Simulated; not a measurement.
# The perfect armchair MoS2 nanoribbon (N = 7, bare edges), part 2 of 3

Aim: is the armchair MoS2 nanoribbon (N = 7, bare edges) a metal or a semiconductor?

DFT PBE, plane waves, PAW; relaxation of a wire's period (the session's first sound run).

So far. Step 2 (The relaxed wire): The cell's length comes to 5.459 Å with no moment.

### Step 3. The wire at its relaxed period

This step: DFT PBE, plane waves, PAW; bands of a perfect wire.

At the relaxed period the bands are computed along the axis; those that cross an energy going forward count the channels that a perfect wire would open there.

Input file input.yaml:

```yaml
crystal:
  lattice:
    - [16.54, 0.0, 0.0]
    - [0.0, 10.12, 0.0]
    - [0.0, 0.0, 5.4585225516]
  atoms:
    - { symbol: Mo, position: [0.22140267, 0.5, 0.020963976] }
    - { symbol: Mo, position: [0.403429908, 0.5, 0.994839958] }
    - { symbol: Mo, position: [0.596570092, 0.5, 0.994839958] }
    - { symbol: Mo, position: [0.77859733, 0.5, 0.020963976] }
    - { symbol: S, position: [0.20600219, 0.653654797, 0.324690006] }
    - { symbol: S, position: [0.20600219, 0.346345203, 0.324690006] }
    - { symbol: S, position: [0.401684214, 0.652053974, 0.334618063] }
    - { symbol: S, position: [0.401684214, 0.347946026, 0.334618063] }
    - { symbol: S, position: [0.598315786, 0.652053974, 0.334618063] }
    - { symbol: S, position: [0.598315786, 0.347946026, 0.334618063] }
    - { symbol: S, position: [0.79399781, 0.653654797, 0.324690006] }
    - { symbol: S, position: [0.79399781, 0.346345203, 0.324690006] }
    - { symbol: Mo, position: [0.302396003, 0.5, 0.507717594] }
    - { symbol: Mo, position: [0.5, 0.5, 0.499798732] }
    - { symbol: Mo, position: [0.697603997, 0.5, 0.507717594] }
    - { symbol: S, position: [0.308053316, 0.657823639, 0.829058773] }
    - { symbol: S, position: [0.308053316, 0.342176361, 0.829058773] }
    - { symbol: S, position: [0.5, 0.654955798, 0.833178754] }
    - { symbol: S, position: [0.5, 0.345044202, 0.833178754] }
    - { symbol: S, position: [0.691946684, 0.657823639, 0.829058773] }
    - { symbol: S, position: [0.691946684, 0.342176361, 0.829058773] }
kpoints:
  mp_grid: { grid: [1, 1, 15] }
  band_path: { path: ["Γ", Z], npoints: 90 }
scf:
  occupations: { method: fermi_dirac, width: 0.05 }
hamiltonian:
  xc: pbe
output:
  dos: { e_range: [-5, 4] }
  write_potential: true
  write_density: true
  volumetric_format: npy
```

Command:

```console
$ dft run input.yaml --threads 4 --pin off --max-ram 16384MiB --backend cpu --events-out ev --progress --plain --runs-dir out
```

Numbers of over 12 decimals in the logs are rounded to 6 here.

What it wrote:

```text
[...]
Crystal: 21 atoms, lattice volume = 913.674 Å³
Basis set: ecut = 420 eV, 17829 PW (Γ)
Bands: 112, of which v1, the nominal top of the filled ones, is band 91 counted from 1 (90 counted from 0)
Symmetry: 4 space group operations
[...]
k-points: 8 of 15 (time reversal used)
[...]
SCF iter   1: F=—  HF=-47331.921385 eV  |F-HF|=—  |Δ(HF+E_count)|=         —  Δρ=8.89e-3  dr2=9.20e-1  ethr=1.77e-3  ⟨swp⟩=7.6  Hψ=3862  notcnv=0  defer=14
[...]
SCF iter  13: F=-47331.831447 eV  HF=-47331.831447 eV  |F-HF|=2.07e-8  |Δ(HF+E_count)|=   2.67e-8  Δρ=1.09e-6  dr2=3.00e-8  ethr=5.49e-11  ⟨swp⟩=9.1  Hψ=3077  notcnv=0
SCF 1 converged in 13 iterations: F = -47331.831447 eV  dr2 = 3.00e-8
[...]
NSCF: frozen V_eff on 91 k-points
WARN: The output density's exchange-correlation potential varies sharply where the density is thin. Do not read a vacuum level from v_tot or v_xc, or from such a field of the output density. On a cell that repeats whose density bears no net charge and no dipole along the vacuum's axis use v_es (v_loc + v_h of the components); under efield.dipole_correction with no amplitude use v_es + v_field, which holds any externa [...]
SCF converged after 13 iterations
Free energy (F): -47331.831447 eV
[...]
Internal energy: -47331.825260 eV  (E = F + TS)
E sigma→0 (E₀):  -47331.828353 eV
Entropy (-TS):   -0.006187 eV (-0.295 meV/atom)
Fermi energy:    1.377391 eV
[...]
--- Band table (eV; the first three rows and the last of 8) ---
  k-point 0: bands = [... 87 lower, 0.7767, 0.8267, 0.9929, 1.1906, 1.6481, 1.6812, 1.6827, 1.7149, ... 17 higher]
  k-point 1: bands = [... 87 lower, 0.7736, 0.8354, 0.9933, 1.1695, 1.6614, 1.6767, 1.7019, 1.7176, ... 17 higher]
  k-point 2: bands = [... 87 lower, 0.7698, 0.8582, 0.9875, 1.1105, 1.6633, 1.7116, 1.7239, 1.7623, ... 17 higher]
  k-point 7: bands = [... 87 lower, 0.8070, 0.8931, 0.9186, 0.9542, 1.7210, 1.7363, 2.1373, 2.1749, ... 17 higher]
```

Elapsed: 4.1 min, on 4 threads of Arm Neoverse V1, shared host; peak memory 5.6 GiB; 16 min of CPU time.

Reading the cycles: dr2 is the Hartree energy of the density residual (eV), the measure of convergence; HF is the Harris–Foulkes estimate of the energy, which meets the free energy F at convergence.

Numbers from this step:

| Quantity | Value |
| --- | --- |
| energy at zero smearing | -47331.8284 eV |
| band gap | 0.4575 eV |

The electronic bands at the labelled points (eV, zero at the Fermi level; v1 is the highest filled band, c1 the lowest empty one):

| point | v4 | v3 | v2 | v1 | c1 | c2 | c3 | c4 |
| --- | --- | --- | --- | --- | --- | --- | --- | --- |
| Γ | -0.60 | -0.55 | -0.38 | -0.19 | 0.27 | 0.30 | 0.31 | 0.34 |
| halfway | -0.60 | -0.48 | -0.42 | -0.39 | 0.28 | 0.36 | 0.50 | 0.55 |
| Z | -0.57 | -0.49 | -0.46 | -0.42 | 0.35 | 0.36 | 0.77 | 0.81 |

The gap is 0.457 eV, with spin left out.

The path shows a direct gap of 0.46 eV (valence top at Γ, conduction bottom at Γ).

### Step 4. At a strained period, period over the relaxed period 0.96, k-mesh 1×1×12

This step: DFT PBE, plane waves, PAW; relaxation at a fixed period.

The period is set to 0.96 times the relaxed one and the atoms relax within it: strain changes bond lengths and angles, which shifts the bands against each other. Against the first PBE run of this kind, the mesh along the wire has 12 points against 15.

The cell differs from the one that the last finished run ended in (c 5.459 → 5.240 Å).

input.yaml: that of step 3 with these lines changed.

```diff
@@ -4,8 +4,8 @@
     - [0.0, 10.12, 0.0]
-    - [0.0, 0.0, 5.4585225516]
+    - [0.0, 0.0, 5.2401816495]
   atoms:
-    - { symbol: Mo, position: [0.22140267, 0.5, 0.020963976] }
+    - { symbol: Mo, position: [0.22140267, 0.5, 0.020963976], spin: 0.3 }
     - { symbol: Mo, position: [0.403429908, 0.5, 0.994839958] }
     - { symbol: Mo, position: [0.596570092, 0.5, 0.994839958] }
-    - { symbol: Mo, position: [0.77859733, 0.5, 0.020963976] }
+    - { symbol: Mo, position: [0.77859733, 0.5, 0.020963976], spin: 0.3 }
     - { symbol: S, position: [0.20600219, 0.653654797, 0.324690006] }
@@ -27,4 +27,6 @@
     - { symbol: S, position: [0.691946684, 0.342176361, 0.829058773] }
+magnetization:
+  spin_polarized: true
 kpoints:
-  mp_grid: { grid: [1, 1, 15] }
+  mp_grid: { grid: [1, 1, 12] }
   band_path: { path: ["Γ", Z], npoints: 90 }
@@ -34,6 +36,6 @@
   xc: pbe
+relax:
+  max_steps: 40
+  f_tol: 0.02
 output:
-  dos: { e_range: [-5, 4] }
-  write_potential: true
-  write_density: true
-  volumetric_format: npy
+  stress: true
```

What it wrote:

```text
Warning: output.stress: scf.convergence.dr2_threshold = 1e-7 eV (the SCF's general default) is looser than the 2.1e-9 eV advised for a printed stress (1e-10 eV for each atom of the cell: 21). What an SCF threshold leaves in a stress goes as its square root, and in the free energy as the threshold itself, and one threshold admits the most on a small cell: [figures from the program's tests cut] Every solve of this run  [...]
[...]
Crystal: 21 atoms, lattice volume = 877.127 Å³
Basis set: ecut = 420 eV, 17155 PW (Γ), exchange–correlation on 240×144×72 points (8 copies of the dense FFT grid, shifted against one another)
Bands: 113, of which v1, the nominal top of the filled ones, is band 91 counted from 1 (90 counted from 0)
Symmetry: 4 space group operations
[...]
k-points: 7 of 12 (time reversal used)
[...]
Starting moments: Σ|m| = 0.6 μB on 2 of 21 sites
[...]
SCF iter   1: F=—  HF=-47342.398018 eV  |F-HF|=—  |Δ(HF+E_count)|=         —  Δρ=2.95e-2 (↑2.95e-2 ↓2.85e-2)  dr2=4.59e1  dr2_m=1.34e-2  M=0.035 μB ∫|m|=0.473 μB  β_m=0.30  ethr=3.10e-3  ⟨swp⟩=7.4  Hψ=7038  notcnv=0
[...]
SCF iter  15: F=-47331.328118 eV  HF=-47331.328118 eV  |F-HF|=1.04e-7  |Δ(HF+E_count)|=   5.09e-8  Δρ=1.55e-6 (↑1.55e-6 ↓7.82e-7)  dr2=1.16e-7  dr2_m=2.23e-9  M=0.000 μB ∫|m|=0.000 μB  ethr=7.11e-11  ⟨swp⟩=2.0  Hψ=2912  notcnv=0
[...]
SCF 1 converged in 15 iterations: F = -47331.328118 eV  dr2 = 1.16e-7
[...]
relax step   1: F+E_penalty+E_count = -47331.32811827 eV  Δ(F+E_penalty+E_count) = +0.000e0 eV  max|allowed force component| = 1.085e0 eV/Å  Δτ_max = 0.0000 Å  (15 SCF iters, dr2 threshold 1.00e-5 eV, accepted)
[...]
SCF iter  11: F=-47331.496123 eV  HF=-47331.496142 eV  |F-HF|=1.90e-5  |Δ(HF+E_count)|=   1.61e-5  Δρ=1.40e-5 (↑1.40e-5 ↓1.35e-5)  dr2=2.05e-5  dr2_m=8.68e-10  M=-0.000 μB ∫|m|=0.000 μB  ethr=2.85e-9  ⟨swp⟩=1.0  Hψ=4854  notcnv=0
[...]
SCF 2 converged in 11 iterations: F = -47331.496123 eV  dr2 = 2.05e-5
relax step   2: F+E_penalty+E_count = -47331.49612320 eV  Δ(F+E_penalty+E_count) = -1.680e-1 eV  max|allowed force component| = 4.475e-1 eV/Å  Δτ_max = 0.1677 Å  (11 SCF iters, dr2 threshold 7.36e-5 eV, accepted)
SCF iter   1: F=—  HF=-47331.553089 eV  |F-HF|=—  |Δ(HF+E_count)|=         —  Δρ=2.08e-3 (↑2.08e-3 ↓2.06e-3)  dr2=1.26e-1  dr2_m=9.26e-4  M=-0.000 μB ∫|m|=0.014 μB  β_m=0.30  ethr=1.24e-3  ⟨swp⟩=4.0  Hψ=3306  notcnv=0  defer=152
[...]
SCF iter  11: F=-47331.537848 eV  HF=-47331.537855 eV  |F-HF|=7.53e-6  |Δ(HF+E_count)|=   3.77e-6  Δρ=8.92e-6 (↑8.62e-6 ↓8.92e-6)  dr2=8.06e-6  dr2_m=3.82e-10  M=-0.000 μB ∫|m|=0.000 μB  ethr=5.70e-10  ⟨swp⟩=1.5  Hψ=4830  notcnv=0
[...]
SCF 3 converged in 11 iterations: F = -47331.537848 eV  dr2 = 8.06e-6
[...]
relax step   3: F+E_penalty+E_count = -47331.53784774 eV  Δ(F+E_penalty+E_count) = -4.172e-2 eV  max|allowed force component| = 1.877e-1 eV/Å  Δτ_max = 0.0740 Å  (11 SCF iters, dr2 threshold 1.25e-5 eV, accepted)
[...]
relax step   4: F+E_penalty+E_count = -47331.54165863 eV  Δ(F+E_penalty+E_count) = -3.811e-3 eV  max|allowed force component| = 1.040e-1 eV/Å  Δτ_max = 0.0065 Å  (6 SCF iters, dr2 threshold 5.99e-6 eV, accepted)
[...]
relax step   5: F+E_penalty+E_count = -47331.54326979 eV  Δ(F+E_penalty+E_count) = -1.611e-3 eV  max|allowed force component| = 1.114e-2 eV/Å  Δτ_max = 0.0085 Å  (7 SCF iters, dr2 threshold 1.90e-6 eV, accepted)
[...]
SCF iter   4: F=-47331.543270 eV  HF=-47331.543271 eV  |F-HF|=3.07e-8  |Δ(HF+E_count)|=   2.54e-8  Δρ=7.41e-7 (↑7.41e-7 ↓7.23e-7)  dr2=4.51e-8  dr2_m=5.07e-12  M=0.000 μB ∫|m|=0.000 μB  ethr=3.64e-11  ⟨swp⟩=2.0  Hψ=4486  notcnv=0
[...]
SCF 6 converged in 4 iterations: F = -47331.543270 eV  dr2 = 4.51e-8
relax step   6: F+E_penalty+E_count = -47331.54327048 eV  Δ(F+E_penalty+E_count) = -6.942e-7 eV  max|allowed force component| = 1.122e-2 eV/Å  Δτ_max = 0.0000 Å  (4 SCF iters, accepted)
[...]
the band table was solved once a step of the walk had ended and its energy, with any forces and stress, was formed, with the checks that follow a solve (8204 applications of the Hamiltonian). They found nothing against the state; the energy, forces and stress were not computed again (output.eigenvalues in the input reference)
[...]
SCF converged after 4 iterations
Magnetization: 0.0000 μB (91.0000 up, 91.0000 down)
Absolute magnetization: 0.0000 μB (∫|ρ↑−ρ↓|, with the PAW one-centre terms)
[...]
Per-site moments (μB) at R_I (Å): [(1.506320432919862e-6, 0.947810), (-2.22457384805295e-8, 0.980427), (-2.2245738480529406e-8, 0.980427), (1.506320432919862e-6, 0.947810), (-1.945834545230516e-7, 0.947810), (-1.945834545446129e-7, 0.947810), (4.8442735995675924e-8, 0.980427), (4.8442735931477074e-8, 0.980427), (4.844273599567588e-8, 0.980427), (4.8442735931476935e-8, 0.980427), (-1.945834545230517e-7, 0.947810), (-1 [...]
Free energy (F): -47331.543270 eV
[...]
Internal energy: -47331.538271 eV  (E = F + TS)
E sigma→0 (E₀):  -47331.540771 eV
Entropy (-TS):   -0.004999 eV (-0.238 meV/atom)
Fermi energy:    1.644486 eV
[...]
--- Forces (eV/Å), atoms counted from 1 ---
  atom   1  Mo    -0.00252156     0.00000000    -0.01120910
  atom   2  Mo     0.00877765     0.00000000     0.00261894
  atom   3  Mo    -0.00877765     0.00000000     0.00261894
  atom   4  Mo     0.00252156     0.00000000    -0.01120910
  atom   5  S      0.00537211     0.00624622     0.00462130
  atom   6  S      0.00537211    -0.00624622     0.00462130
  atom   7  S     -0.00007429     0.00445169     0.00505001
  atom   8  S     -0.00007429    -0.00445169     0.00505001
  atom   9  S      0.00007429     0.00445169     0.00505001
  atom  10  S      0.00007429    -0.00445169     0.00505001
  atom  11  S     -0.00537211     0.00624622     0.00462130
  atom  12  S     -0.00537211    -0.00624622     0.00462130
  atom  13  Mo    -0.00120877     0.00000000    -0.00354599
  atom  14  Mo     0.00000000     0.00000000    -0.00743812
  atom  15  Mo     0.00120877     0.00000000    -0.00354599
  atom  16  S     -0.00886709    -0.00618435    -0.00104864
  atom  17  S     -0.00886709     0.00618435    -0.00104864
  atom  18  S      0.00000000     0.00157325    -0.00132767
  atom  19  S      0.00000000    -0.00157325    -0.00132767
  atom  20  S      0.00886709    -0.00618435    -0.00104864
  atom  21  S      0.00886709     0.00618435    -0.00104864
  max |Σ_I F_I| component: 1.25e-4 eV/Å
--- Stress (GPa, compression-positive) ---
        0.002457       0.000000       0.000000
        0.000000       0.045146       0.000000
        0.000000       0.000000       2.553494
  P = ⅓ Tr σ = 0.8670 GPa (8.670 kbar)
--- Band table (eV; the first three rows and the last of 14) ---
  k-point 0 ↑: bands = [... 87 lower, 1.1778, 1.1987, 1.3681, 1.4403, 1.8794, 1.9157, 1.9966, 2.0547, ... 18 higher]
  k-point 1 ↑: bands = [... 87 lower, 1.1719, 1.2087, 1.3418, 1.3983, 1.9148, 1.9668, 1.9818, 2.0504, ... 18 higher]
  k-point 2 ↑: bands = [... 87 lower, 1.1589, 1.2305, 1.2705, 1.2839, 1.9545, 2.0305, 2.0414, 2.0932, ... 18 higher]
  k-point 6 ↓: bands = [... 87 lower, 1.0320, 1.0339, 1.1188, 1.1596, 2.0341, 2.0618, 2.4120, 2.4633, ... 18 higher]
--- Relaxed structure (6 steps of the walk, 6 accepted, 0 SCFs on fresh bases) ---
  F+E_penalty+E_count = -47331.54327048 eV   max|allowed force component| = 1.122e-2 eV/Å
  atoms:
    - { symbol: Mo, position: [0.216613, 0.5, 0.00847458] }
    - { symbol: Mo, position: [0.402507, 0.5, 0.993768] }
    - { symbol: Mo, position: [0.597493, 0.5, 0.993768] }
    - { symbol: Mo, position: [0.783387, 0.5, 0.00847458] }
    - { symbol: S, position: [0.200183, 0.652886, 0.328473] }
    - { symbol: S, position: [0.200183, 0.347114, 0.328473] }
    - { symbol: S, position: [0.400657, 0.653860, 0.336406] }
    - { symbol: S, position: [0.400657, 0.346140, 0.336406] }
    - { symbol: S, position: [0.599343, 0.653860, 0.336406] }
    - { symbol: S, position: [0.599343, 0.346140, 0.336406] }
    - { symbol: S, position: [0.799817, 0.652886, 0.328473] }
    - { symbol: S, position: [0.799817, 0.347114, 0.328473] }
    - { symbol: Mo, position: [0.300369, 0.5, 0.504220] }
    - { symbol: Mo, position: [0.5, 0.5, 0.497519] }
    - { symbol: Mo, position: [0.699631, 0.5, 0.504220] }
    - { symbol: S, position: [0.306047, 0.659074, 0.831663] }
    - { symbol: S, position: [0.306047, 0.340926, 0.831663] }
    - { symbol: S, position: [0.5, 0.656323, 0.835027] }
    - { symbol: S, position: [0.5, 0.343677, 0.835027] }
    - { symbol: S, position: [0.693953, 0.659074, 0.831663] }
    - { symbol: S, position: [0.693953, 0.340926, 0.831663] }
```

Elapsed: 11 min, on 4 threads; peak memory 8.4 GiB; 45 min of CPU time.

Relaxation path:

| step | energy less that of the first step (eV) | largest force component (eV/Å) |
| --- | --- | --- |
| 1 | 0.0000 | 1.0851 |
| 2 | -0.1680 | 0.4475 |
| 3 | -0.2097 | 0.1877 |
| 4 | -0.2135 | 0.1040 |
| 5 | -0.2152 | 0.0111 |
| 6 | -0.2152 | 0.0112 |

Forces are held to the 4 operations that the run works with; a distortion that breaks them can't arise in this run.

The atoms that moved most (Å):

| atom | dx | dy | dz | length |
| --- | --- | --- | --- | --- |
| Mo1 | -0.079 | 0.000 | -0.065 | 0.103 |
| Mo4 | 0.079 | 0.000 | -0.065 | 0.103 |
| S5 | -0.096 | -0.008 | 0.020 | 0.099 |
| S6 | -0.096 | 0.008 | 0.020 | 0.099 |
| S11 | 0.096 | -0.008 | 0.020 | 0.099 |
| S12 | 0.096 | 0.008 | 0.020 | 0.099 |
| Mo13 | -0.034 | 0.000 | -0.018 | 0.038 |
| Mo15 | 0.034 | 0.000 | -0.018 | 0.038 |

Final coordinates:

```xyz
21
Lattice="16.5400 0.0000 0.0000 0.0000 10.1200 0.0000 0.0000 0.0000 5.2402" Properties=species:S:1:pos:R:3
Mo    3.5828    5.0600    0.0444
Mo    6.6575    5.0600    5.2075
Mo    9.8825    5.0600    5.2075
Mo   12.9572    5.0600    0.0444
S     3.3110    6.6072    1.7213
S     3.3110    3.5128    1.7213
S     6.6269    6.6171    1.7628
S     6.6269    3.5029    1.7628
S     9.9131    6.6171    1.7628
S     9.9131    3.5029    1.7628
S    13.2290    6.6072    1.7213
S    13.2290    3.5128    1.7213
Mo    4.9681    5.0600    2.6422
Mo    8.2700    5.0600    2.6071
Mo   11.5719    5.0600    2.6422
S     5.0620    6.6698    4.3581
S     5.0620    3.4502    4.3581
S     8.2700    6.6420    4.3757
S     8.2700    3.4780    4.3757
S    11.4780    6.6698    4.3581
S    11.4780    3.4502    4.3581
```

This step gave:

```yaml
energy_at_zero_smearing: -47331.5408 eV
band_gap: 0.439 eV
```

The gap is 0.439 eV, against 0.457 eV under PBE at the relaxed period, with no moment.

### Step 5. Strain along the wire, period over the relaxed period 0.98, k-mesh 1×1×12

The period is set to 0.98 times the relaxed one and the atoms relax within it: strain changes bond lengths and angles, which shifts the bands against each other. Against the first PBE run of this kind, the mesh along the wire has 12 points against 15.

The cell differs from the one that the last finished run ended in (c 5.240 → 5.349 Å).

input.yaml: that of step 4 with these lines changed.

```diff
@@ -4,3 +4,3 @@
     - [0.0, 10.12, 0.0]
-    - [0.0, 0.0, 5.2401816495]
+    - [0.0, 0.0, 5.3493521006]
   atoms:
```

What it wrote:

```text
[...]
Crystal: 21 atoms, lattice volume = 895.400 Å³
Basis set: ecut = 420 eV, 17447 PW (Γ), exchange–correlation on 240×144×72 points (8 copies of the dense FFT grid, shifted against one another)
Bands: 113, of which v1, the nominal top of the filled ones, is band 91 counted from 1 (90 counted from 0)
[...]
- { symbol: Mo, position: [0.698572, 0.5, 0.506197] }
    - { symbol: S, position: [0.307225, 0.658523, 0.830196] }
    - { symbol: S, position: [0.307225, 0.341477, 0.830196] }
    - { symbol: S, position: [0.5, 0.655683, 0.834096] }
    - { symbol: S, position: [0.5, 0.344317, 0.834096] }
    - { symbol: S, position: [0.692775, 0.658523, 0.830196] }
    - { symbol: S, position: [0.692775, 0.341477, 0.830196] }
[key lines of the parts left out:]
SCF converged after 3 iterations
Magnetization: 0.0000 μB (91.0000 up, 91.0000 down)
Free energy (F): -47331.759677 eV
Fermi energy:    1.504991 eV
P = ⅓ Tr σ = 0.4335 GPa (4.335 kbar)
```

Elapsed: 11 min, on 4 threads; peak memory 8.6 GiB.

Step by step:

| step | energy less that of the first step (eV) | largest force component (eV/Å) |
| --- | --- | --- |
| 1 | 0.0000 | 0.5162 |
| 2 | -0.0373 | 0.2289 |
| 3 | -0.0489 | 0.0894 |
| 4 | -0.0498 | 0.0525 |
| 5 | -0.0501 | 0.0045 |
| 6 | -0.0501 | 0.0045 |

Forces are held to the 4 operations that the run works with; a distortion that breaks them can't arise in this run.

The atoms that moved most (Å):

| atom | dx | dy | dz | length |
| --- | --- | --- | --- | --- |
| Mo4 | 0.035 | 0.000 | -0.032 | 0.048 |
| Mo1 | -0.035 | 0.000 | -0.032 | 0.048 |
| S6 | -0.046 | 0.003 | 0.009 | 0.047 |
| S5 | -0.046 | -0.003 | 0.009 | 0.047 |
| S12 | 0.046 | 0.003 | 0.009 | 0.047 |
| S11 | 0.046 | -0.003 | 0.009 | 0.047 |
| Mo13 | -0.016 | 0.000 | -0.008 | 0.018 |
| Mo15 | 0.016 | 0.000 | -0.008 | 0.018 |

The relaxed structure:

```cif
data_structure
_symmetry_space_group_name_H-M 'P 1'
_symmetry_Int_Tables_number 1
_cell_length_a 16.5400
_cell_length_b 10.1200
_cell_length_c 5.3494
_cell_angle_alpha 90.000
_cell_angle_beta 90.000
_cell_angle_gamma 90.000
_cell_volume 895.40
loop_
_atom_site_label
_atom_site_type_symbol
_atom_site_fract_x
_atom_site_fract_y
_atom_site_fract_z
_atom_site_occupancy
Mo1 Mo 0.21926 0.50000 0.01501 1
Mo2 Mo 0.40303 0.50000 0.99440 1
Mo3 Mo 0.59697 0.50000 0.99440 1
Mo4 Mo 0.78074 0.50000 0.01501 1
S5 S 0.20323 0.65338 0.32640 1
S6 S 0.20323 0.34662 0.32640 1
S7 S 0.40118 0.65296 0.33552 1
S8 S 0.40118 0.34704 0.33552 1
S9 S 0.59882 0.65296 0.33552 1
S10 S 0.59882 0.34704 0.33552 1
S11 S 0.79677 0.65338 0.32640 1
S12 S 0.79677 0.34662 0.32640 1
Mo13 Mo 0.30143 0.50000 0.50620 1
Mo14 Mo 0.50000 0.50000 0.49880 1
Mo15 Mo 0.69857 0.50000 0.50620 1
S16 S 0.30723 0.65852 0.83020 1
S17 S 0.30723 0.34148 0.83020 1
S18 S 0.50000 0.65568 0.83410 1
S19 S 0.50000 0.34432 0.83410 1
S20 S 0.69277 0.65852 0.83020 1
S21 S 0.69277 0.34148 0.83020 1
```

The gap is 0.449 eV, against 0.457 eV under PBE at the relaxed period, with no moment.

(Continued in part 3 of 3.)

[Logs are printed without paths, hosts, clocks, repeated set-up lines and the standing remarks that a program may print on its own settings, such as how far it seeks lower states.]

[Hosts, paths, dates, database ids (printed as entryN), source tags and the programs' standing remarks are cut or masked in the printed files.]
